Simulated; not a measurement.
This is a single-point calculation with the program on a free-standing GaSe-type monolayer of InSe; the level of theory is r2SCAN. Cell and atoms come from a relaxation with r2SCAN.

input.yaml:
```yaml
crystal:
  lattice:
    - [4.0372197485, 0.0, 0.0]
    - [-2.0186098743, 3.4963348629, 0.0]
    - [0.0, 0.0, 33.7651760032]
  atoms:
    - { symbol: In, position: [0.3333333333, 0.6666666667, 0.3671853252] }
    - { symbol: In, position: [0.3333333333, 0.6666666667, 0.2843735471] }
    - { symbol: Se, position: [0.6666666667, 0.3333333333, 0.404573509] }
    - { symbol: Se, position: [0.6666666667, 0.3333333333, 0.2469853633] }
  periodic: [true, true, false]
kpoints:
  mp_grid: { grid: [12, 12, 1] }
  band_path:
    path:
      - [0.0, 0.0, 0.0]
      - [0.5, 0.0, 0.0]
      - [0.3333333333, 0.3333333333, 0.0]
      - [-0.09375, 0.177083, 0.0]
    npoints: 1
hamiltonian:
  xc: r2scan
scf:
  occupations: { method: fixed }
  n_extra_bands: 5
output:
  forces: true
  stress: true
  eigenvalues: true
```

Run as `dft run input.yaml --threads 2 --pin off --max-ram 20275MiB --backend cpu --events-out ev --progress --plain --runs-dir out`. Wall time 27 s on 2 threads of AMD EPYC 7R13 Processor (Zen 3), on a shared host, load about 4.3 per core; peak host memory 1.7 GiB.

Main lines of the log:
```
scf.n_extra_bands = 5 over 29 filled bands (N_el = 58.0): the run solves 34 bands
Functional definition: r2SCAN
  parameter k0 = 0.174
  parameter k1 = 0.065
  parameter a1 = 4.9479
  exchange = r2scan_x(k0 = k0, k1 = k1, a1 = a1)
  correlation = r2scan_c
Crystal: 4 atoms, lattice volume = 476.611 Å³
Basis set: ecut = 500 eV, 12177 PW (Γ)
Symmetry: 12 space group operations
Space group: P-6m2 (ITA 187)
k-points: 19 of 144 (time reversal used)
SCF iter   1: HF=-22182.545659 eV  Δρ=2.74e-3  dr2=2.61e-2
preconditioner: auto → Resta (q_TF=auto, 1.921 Å⁻¹)  ε∞=1.5  [insulator: Δε(μ)=1.919 eV  ℏωp=10.5 eV]
SCF iter   2: HF=-22182.560780 eV  Δρ=1.04e-3  dr2=3.96e-3
SCF iter   3: HF=-22182.562266 eV  Δρ=4.24e-4  dr2=2.43e-3
SCF iter   4: HF=-22182.562172 eV  Δρ=1.66e-4  dr2=2.01e-4
SCF iter   5: HF=-22182.562231 eV  Δρ=3.76e-5  dr2=5.63e-6
SCF iter   6: HF=-22182.562272 eV  Δρ=9.16e-6  dr2=2.96e-7
SCF iter   7: HF=-22182.562273 eV  Δρ=1.92e-6  dr2=1.28e-8
SCF 1 converged in 7 iterations: F = -22182.562273 eV  dr2 = 1.28e-8
SCF converged after 7 iterations
Free energy (F): -22182.562273 eV
Fermi energy:    -6.212441 eV
--- 2D stress c σ (N/m, compression-positive) ---
       -0.027316       0.000000       0.000000
        0.000000      -0.027316       0.000000
        0.000000       0.000000       0.000000
  P = ½ c Tr σ = -0.0273 N/m
--- Band table (eV; the first three rows and the last of 19) ---
  k-point 0: bands = […, -9.2590, -6.8498, -6.8498, -6.7708, -6.7708, -6.2751, -4.2729, -2.9932, -0.8866, -0.8866, …]
  k-point 1: bands = […, -9.2785, -7.2520, -7.1539, -6.9381, -6.8486, -6.2311, -3.9156, -2.6225, -1.2816 (-1.2816°), -0.8107, …]
  k-point 2: bands = […, -9.4251, -8.0203, -7.7762, -7.1631, -7.0488, -6.2193, -3.3561, -2.4082, -1.4538 (-1.4538°), -0.6588, …]
  k-point 18: bands = […, -10.9714, -9.4763, -9.1553, -8.0646, -7.5992, -7.3607, -3.4055, -2.7159, -1.7997, -0.7126, …]
```

The rows of the band table are 0: (0, 0, 0) = Γ, 1: (0, 0.083, 0), 2: (0, 1/6, 0), 18: (1/3, 1/3, 0) = K.

Levels at the listed points, from bands.tsv (eV from the Fermi energy, bands near the gap, counted from 0):
```tsv
# k_distance	band_24	band_25	band_26	band_27	band_28	band_29	band_30	band_31	band_32
# fermi_ev = -6.212441
# [0, 0, 0] at k_distance = 0.000000
# [0.5, 0, 0] at k_distance = 0.898539
# [0.3333333333, 0.3333333333, 0] at k_distance = 1.417310
# [-0.09375, 0.177083, 0] at k_distance = 2.357212
# levels_relative_to = fermi_ev
0.000	-0.637	-0.637	-0.558	-0.558	-0.063	1.940	3.219	5.326	5.326
0.899	-2.611	-1.708	-1.638	-1.521	-0.981	2.554	2.660	4.599	4.913
1.417	-3.264	-2.943	-1.852	-1.387	-1.148	2.807	3.497	4.413	5.500
2.357	-1.653	-1.457	-0.959	-0.839	0.000	2.809	4.161	4.379	5.509
```
In order the rows are Γ, M, K, (-0.094, 0.177, 0).

The r2SCAN gap is indirect, 1.94 eV (K–Γ (0.75 of the way from K) to Γ), below the direct gap of 2.00 eV at Γ. The gap is the least over the mesh and the extra points. The mean stress is close to zero (-0.03 N/m).

The calculation is spin-unpolarised, and the structure need not be a phase that has been made.

No spin-orbit coupling is included; it can move band edges with weight on the heavy atoms by tenths of an eV.
